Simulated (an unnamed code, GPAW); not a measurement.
LiTlS$_{2}$: PBE in single-zeta orbitals, run from Python

These are simulated results from GPAW 26.7.0, not measurements. The cell was built from a prototype and was relaxed with r2SCAN in plane waves (unnamed code). It may be hypothetical. All runs are without spin polarisation.

It is trigonal, P3m1 (No. 156); conventional cell a = 4.064 Å, c = 6.691 Å, 23.93 Å³ an atom. Li is surrounded by 4 S at 2.40–2.57 Å; Tl is surrounded by 4 S at 2.41–2.63 Å; S is surrounded by 1 Li at 2.57 Å and 3 Tl at 2.63 Å; S is surrounded by 3 Li at 2.40 Å and 1 Tl at 2.41 Å.

The basis is minimal: single zeta, one radial function for each shell that the log's basis lists. It describes the filled bands fairly and the empty ones poorly.

run.py reads:

```python
import json
from ase import Atoms
from gpaw import GPAW, PW, FermiDirac

atoms = Atoms(['Li', 'Tl', 'S', 'S'],
              cell=[[4.06445495, 0.0, 0.0], [-2.03222748, 3.51992124, 0.0], [0.0, 0.0, 6.69116189]],
              scaled_positions=[[0.333333333, 0.666666667, -0.029706676], [0.666666667, 0.333333333, 0.532335318], [0.333333333, 0.666666667, 0.354455299], [0.666666667, 0.333333333, 0.892916059]],
              pbc=True)
calc = GPAW(mode='lcao', basis='sz(dzp)', h=0.2, xc='PBE', kpts={'size': (6, 6, 4), 'gamma': True},
            occupations=FermiDirac(0.02), maxiter=100, legacy_gpaw=True, txt='gpaw.txt')
atoms.calc = calc
res = {'energy': atoms.get_potential_energy(force_consistent=True)}
res['electrons'] = calc.get_number_of_electrons()
res['k'] = calc.get_ibz_k_points().tolist()
res['levels'] = [calc.get_eigenvalues(kpt=i).tolist() for i in range(len(res['k']))]
points = [[0.0, 0.0, 0.0], [0.5, 0.0, 0.0], [0.333333, 0.333333, 0.0], [0.0, 0.0, 0.5], [0.5, 0.0, 0.5], [0.333333, 0.333333, 0.5]]
bands = calc.fixed_density(kpts=points, symmetry='off', txt='bands.txt')
res['points'] = [bands.get_eigenvalues(kpt=i).tolist() for i in range(len(points))]
json.dump(res, open('results.json', 'w'))
print('free energy (eV):', round(res['energy'], 5))
```

Command: `python run.py`.

The log gpaw.txt, trimmed of paths, versions and times, then the last line on the terminal. An iter line gives the energy in eV and the logarithms of the changes of orbitals (plane waves alone) and density (c: converged):

```
___ ___ ___ _ _ _
 |   |   |_  | | | |

 | | | | | . | | | |

 |__ |  _|___|_____|  26.7.0
 |___|_|

Input parameters:
  basis: sz(dzp)
  h: 0.2
  kpts: {gamma: True,
         size: (6, 6, 4)}
  maxiter: 100
  mode: lcao
  occupations: {fixmagmom: False,
                name: fermi-dirac,
                width: 0.02}
  xc: PBE

System changes: positions, numbers, cell, pbc, initial_charges, initial_magmoms

Initialize ...

species:
  Li:
    name:    Lithium
    Z:       3.0
    valence: 1
    core:    2
    charge:  0.0  # [|e|]
    compensation charges:
      type: gauss
      rc: 0.33  # [Å]
      lmax: 2
    cutoffs:
      filter: 1.91  # [Å]
      core: 2.55  # [Å]
    projectors
    | kind |    occ | energy [eV] | rcut [Å] |

    |------|--------|-------------|----------|

    |   2s |  1.000 |      -2.874 |    1.058 |

    |   2p |  0.000 |      -1.090 |    1.058 |

    |    s |        |      24.337 |    1.058 |

    LCAO basis set for Li:
      Name: sz(dzp)
      Number of radial functions: 1
      Number of spherical harmonics: 1
        l=0, rc=10.8906 Bohr: 2s-sz confined orbital
      Number of RI-basis functions 0

  Tl:
    name:    Thallium
    Z:       81.0
    valence: 13
    core:    68
    charge:  0.0  # [|e|]
    compensation charges:
      type: gauss
      rc: 0.38  # [Å]
      lmax: 2
    cutoffs:
      filter: 2.11  # [Å]
      core: 2.55  # [Å]
    projectors
    | kind |    occ | energy [eV] | rcut [Å] |

    |------|--------|-------------|----------|

    |   6s |  2.000 |      -9.493 |    1.212 |

    |   6p |  1.000 |      -2.379 |    1.270 |

    |   5d | 10.000 |     -15.517 |    1.191 |

    |    s |        |      17.718 |    1.212 |

    |    p |        |      24.832 |    1.270 |

    |    d |        |      11.695 |    1.191 |

    LCAO basis set for Tl:
      Name: sz(dzp)
      Number of radial functions: 3
      Number of spherical harmonics: 9
        l=0, rc=7.3438 Bohr: 6s-sz confined orbital
        l=1, rc=11.0312 Bohr: 6p-sz confined orbital
        l=2, rc=4.8750 Bohr: 5d-sz confined orbital
      Number of RI-basis functions 0

  S:
    name:    Sulfur
    Z:       16.0
    valence: 6
    core:    10
    charge:  0.0  # [|e|]
    compensation charges:
      type: gauss
      rc: 0.24  # [Å]
      lmax: 2
    cutoffs:
      filter: 1.77  # [Å]
      core: 1.66  # [Å]
    projectors
    | kind |    occ | energy [eV] | rcut [Å] |

    |------|--------|-------------|----------|

    |   3s |  2.000 |     -17.254 |    0.974 |

    |   3p |  4.000 |      -7.008 |    0.979 |

    |    s |        |       9.957 |    0.974 |

    |    p |        |      20.203 |    0.979 |

    |    d |        |       0.000 |    0.900 |

    LCAO basis set for S:
      Name: sz(dzp)
      Number of radial functions: 2
      Number of spherical harmonics: 4
        l=0, rc=5.5156 Bohr: 3s-sz confined orbital
        l=1, rc=6.9375 Bohr: 3p-sz confined orbital
      Number of RI-basis functions 0

Reference energy: -571963.007887  # eV

Spin-paired calculation

Convergence criteria:
 Maximum [total energy] change in last 3 cyles: 0.0005 eV / valence electron
 Maximum integral of absolute [dens]ity change: 0.0001 electrons / valence electron
 Maximum integral of absolute [eigenst]ate change: 4e-08 eV^2 / valence electron
 Maximum number of scf [iter]ations: 100
 (Square brackets indicate name in SCF output, whereas a 'c' in
 the SCF output indicates the quantity has converged.)

Symmetries present (total): 1

  ( 1  0  0)
  ( 0  1  0)
  ( 0  0  1)

144 k-points: 6 x 6 x 4 Monkhorst-Pack grid + [1/12,1/12,1/8]
76 k-points in the irreducible part of the Brillouin zone
       k-points in crystal coordinates                weights
   0:     0.00000000    0.00000000    0.00000000          1/144
   1:     0.00000000    0.00000000    0.25000000          2/144
   2:     0.00000000    0.00000000    0.50000000          1/144
   3:     0.00000000    0.16666667   -0.25000000          2/144
   4:     0.00000000    0.16666667    0.00000000          2/144
   5:     0.00000000    0.16666667    0.25000000          2/144
   6:     0.00000000    0.16666667    0.50000000          2/144
   7:     0.00000000    0.33333333   -0.25000000          2/144
   8:     0.00000000    0.33333333    0.00000000          2/144
   9:     0.00000000    0.33333333    0.25000000          2/144
          ...
  75:     0.50000000    0.50000000    0.50000000          1/144

Wave functions: LCAO
  Diagonalizer: Serial LAPACK
  Atomic Correction: dense with blas
  Data-type: complex

Occupation numbers: Fermi-Dirac:
  width: 0.0200  # eV

Eigensolver
   LCAO using direct dense diagonalizer

Densities:
  Coarse grid: 16*16*32 grid
  Fine grid: 32*32*64 grid
  Total Charge: 0.000000

Density mixing:
  Method: separate
  Backend: msr1
  Linear mixing parameter: 0.05
  old densities: 10
  Width of damping distribution: 1.1
  Damping of long wavelength oscillations: 20

Hamiltonian:
  XC and Coulomb potentials evaluated on a 32*32*64 grid
  Using the PBE Exchange-Correlation functional
  Interpolation: tri-quintic (5. degree polynomial)
  Poisson solver: FastPoissonSolver using
    Stencil: 8*3+1=25 point O(h^6) finite-difference Laplacian
    FFT axes: [np.int64(0), np.int64(1), np.int64(2)]
    FST axes: []

XC parameters: PBE with 2 nearest neighbor stencil

Total number of cores used: 1

Number of atoms: 4
Number of atomic orbitals: 18
Number of bands in calculation: 18
Number of valence electrons: 26
Bands to converge: occupied
Positions:
   0 Li    -0.000000    2.346614   -0.198772    ( 0.0000,  0.0000,  0.0000)
   1 Tl     2.032227    1.173307    3.561942    ( 0.0000,  0.0000,  0.0000)
   2 S     -0.000000    2.346614    2.371718    ( 0.0000,  0.0000,  0.0000)
   3 S      2.032227    1.173307    5.974646    ( 0.0000,  0.0000,  0.0000)

Unit cell:
           periodic     x           y           z      points  spacing
  1. axis:    yes    4.064455    0.000000    0.000000    16     0.2200
  2. axis:    yes   -2.032227    3.519921    0.000000    16     0.2200
  3. axis:    yes    0.000000    0.000000    6.691162    32     0.2091

  Lengths:   4.064455   4.064455   6.691162
  Angles:   90.000000  90.000000 120.000000

Effective grid spacing dv^(1/3) = 0.2269

iter:   1   -12.847556        c
iter:   2   -12.597805        c -1.05
iter:   3   -11.745817        c -1.09
iter:   4   -11.717812        c -1.69
iter:   5   -11.709838        c -1.94
iter:   6   -11.708317c       c -2.49
iter:   7   -11.708239c       c -3.07
iter:   8   -11.708236c       c -3.89
iter:   9   -11.708236c       c -4.25c

Converged after 9 iterations.

Energy contributions relative to reference atoms: (reference = -571963.007887)

Kinetic:       +102.879271
Potential:      -93.234642
External:        +0.000000
XC:             -21.915292
Entropy (-ST):   -0.000763
Local:           +0.562807
SIC:             +0.000000
--------------------------
Free energy:    -11.708618
Extrapolated:   -11.708236

Showing only first 2 kpts
 Kpt  Band  Eigenvalues  Occupancy
  0    11      3.21251    1.99985
  0    12      3.38766    1.36789
  0    13      3.38872    1.34471
  0    14      8.62746    0.00000

  1    11      3.35021    1.86731
  1    12      3.35122    1.86090
  1    13      4.06941    0.00000
  1    14      8.58243    0.00000

Fermi level: 3.40310

No gap
No difference between direct/indirect transitions

free energy (eV): -11.70862
```

The gap in the log is over the mesh alone; results.json adds the listed points. PBE in single-zeta orbitals gives no gap at the points read. On the same cell, plane-wave PBE (unnamed code, 12×12×4 k points and the special points) gives a gap of 0.08 eV and r2SCAN a gap of 0.35 eV; on shared hosts these took about 9.1 and 21 core-seconds on the 4-atom cell. Spin-orbit coupling, left out in all these runs, can cut or reorder the gap by tenths of an eV, up to about 1 eV with Pb or Bi.

Spin-orbit coupling is left out; in compounds of Pb, Bi, Tl or Hg it can lower a gap by up to about 1 eV, split its edges or invert the bands.
